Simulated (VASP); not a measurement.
# Ru, density of states at the Fermi level: which settings are enough?

Ru, P6_3/mmc (no. 194), 2 atoms in the cell. PBE, density of states on a second, denser mesh; PAW potentials Ru_pv (PBE set). VASP 6.6.1.

Wanted: states at the Fermi level within 5 %; Fermi level on the dense mesh within 0.02 eV.

POSCAR:
```
Ru
1.0
    2.7058000000      0.0000000000      0.0000000000
   -1.3529000000      2.3432915376      0.0000000000
    0.0000000000      0.0000000000      4.2819000000
Ru
2
Direct
    0.6666666667      0.3333333333      0.7500000000
    0.3333333333      0.6666666667      0.2500000000
```

The series start from KSPACING_OPT: 0.14; k mesh: 10 × 10 × 6; Cutoff ENCUT (eV): 400; NEDOS: 3001; KPOINTS_OPT_MODE: 1. Each series keeps the choices made before it, and each single choice may use up half of a tolerance.

## KSPACING_OPT

| KSPACING_OPT | States at the Fermi level (states/eV/atom) | Fermi level on the dense mesh (eV) | Time (s) |
|---|---|---|---|
| 0.4 | 1.131 | 12.862 | 8.7 |
| 0.28 | 0.9015 | 12.850 | 8.8 |
| 0.2 | 0.8285 | 12.850 | 12 |
| 0.14 | 0.8199 | 12.847 | 19 |
| 0.1 | 0.8282 | 12.849 | 36 |
| 0.075 | 0.8111 | 12.850 | 78 |
| 0.06 (reference) | 0.8119 | 12.850 | 138 |

Chosen: 0.2, the loosest value from which every tighter one stays within half of the tolerance.

## k mesh

| k mesh | States at the Fermi level (states/eV/atom) | Fermi level on the dense mesh (eV) | Time (s) |
|---|---|---|---|
| 5 × 5 × 3 | 0.8258 | 12.890 | 6.3 |
| 6 × 6 × 4 | 0.8306 | 12.832 | 7.8 |
| 8 × 8 × 5 | 0.8291 | 12.845 | 7.7 |
| 10 × 10 × 6 | 0.8285 | 12.850 | 12 |
| 13 × 13 × 7 | 0.8289 | 12.846 | 12 |
| 16 × 16 × 9 (reference) | 0.8285 | 12.850 | 19 |

Chosen: 8 × 8 × 5.

## Cutoff ENCUT (eV)

| Cutoff ENCUT (eV) | States at the Fermi level (states/eV/atom) | Fermi level on the dense mesh (eV) | Time (s) |
|---|---|---|---|
| 250 | 0.8287 | 12.852 | 4.6 |
| 300 | 0.8282 | 12.854 | 4.5 |
| 350 | 0.8288 | 12.848 | 8.0 |
| 400 | 0.8291 | 12.845 | 7.7 |
| 500 | 0.8292 | 12.843 | 10 |
| 600 | 0.8292 | 12.843 | 14 |
| 750 (reference) | 0.8292 | 12.843 | 15 |

Chosen: 350.

## NEDOS

| NEDOS | States at the Fermi level (states/eV/atom) | Fermi level on the dense mesh (eV) | Time (s) |
|---|---|---|---|
| 301 | 0.856 | 12.850 | 8.0 |
| 1001 | 0.8288 | 12.848 | 8.4 |
| 3001 | 0.8288 | 12.848 | 8.0 |
| 9001 (reference) | 0.8288 | 12.848 | 8.9 |

Chosen: 1001.

## KPOINTS_OPT_MODE

| KPOINTS_OPT_MODE | States at the Fermi level (states/eV/atom) | Fermi level on the dense mesh (eV) | Time (s) |
|---|---|---|---|
| 1 | 0.8288 | 12.848 | 8.4 |
| 2 | 0.8288 | 12.848 | 12 |

Chosen: 1; no other choice that stays within half of the tolerance saves 30 % of the time.

## All choices together

| Input | States at the Fermi level (states/eV/atom) | Fermi level on the dense mesh (eV) | Time (s) |
|---|---|---|---|
| program defaults, k points 0.5 per Å apart (naive) | 0.873 | 12.797 | 1.3 |
| chosen settings | 0.8288 | 12.848 | 8.4 |
| reference settings throughout | 0.8119 | 12.848 | 215 |

The tolerance is met.

## The input

INCAR:
```
SYSTEM = Ru
PREC     = Accurate       ! precision mode
ENCUT    = 350            ! plane-wave cutoff, eV
EDIFF    = 1E-6           ! SCF threshold, eV
ISMEAR   = -5             ! smearing method
SIGMA    = 0.05           ! smearing width, eV
LASPH    = .TRUE.         ! aspherical terms in the spheres
LREAL    = .FALSE.        ! projectors in reciprocal space
ALGO     = Normal         ! electronic algorithm
NELM     = 120            ! most SCF steps
LWAVE    = .FALSE.        ! write WAVECAR
LCHARG   = .FALSE.        ! write CHGCAR
NBANDS   = 23             ! bands
KPAR     = 2            
GGA      = PE             ! functional
LMAXMIX  = 4              ! l up to which the mixer works
NEDOS    = 1001           ! points of the DOS
KSPACING_OPT= 0.2          
KPOINTS_OPT_MODE= 1             
```

KPOINTS:
```
Automatic mesh
0
Gamma
  8 8 5
  0 0 0
```

Commands:
```
cat potpaw_PBE.64/Ru_pv/POTCAR > POTCAR
mpirun -np 2 vasp_std > vasp.out
```

The chosen input took VASP 6.6.1 8.4 s on 2 cores (Intel Xeon 6975P-C (Granite Rapids)), a shared host.

## An input that fails: no diagonalisation on the second mesh

It runs to its end, but against the unchanged starting input it is off by 14 % in the states at the Fermi level, 21.220 eV in the Fermi level on the dense mesh.

Changes against the starting input:
```
- KPOINTS_OPT_MODE = 1
+ KPOINTS_OPT_MODE = 0
```
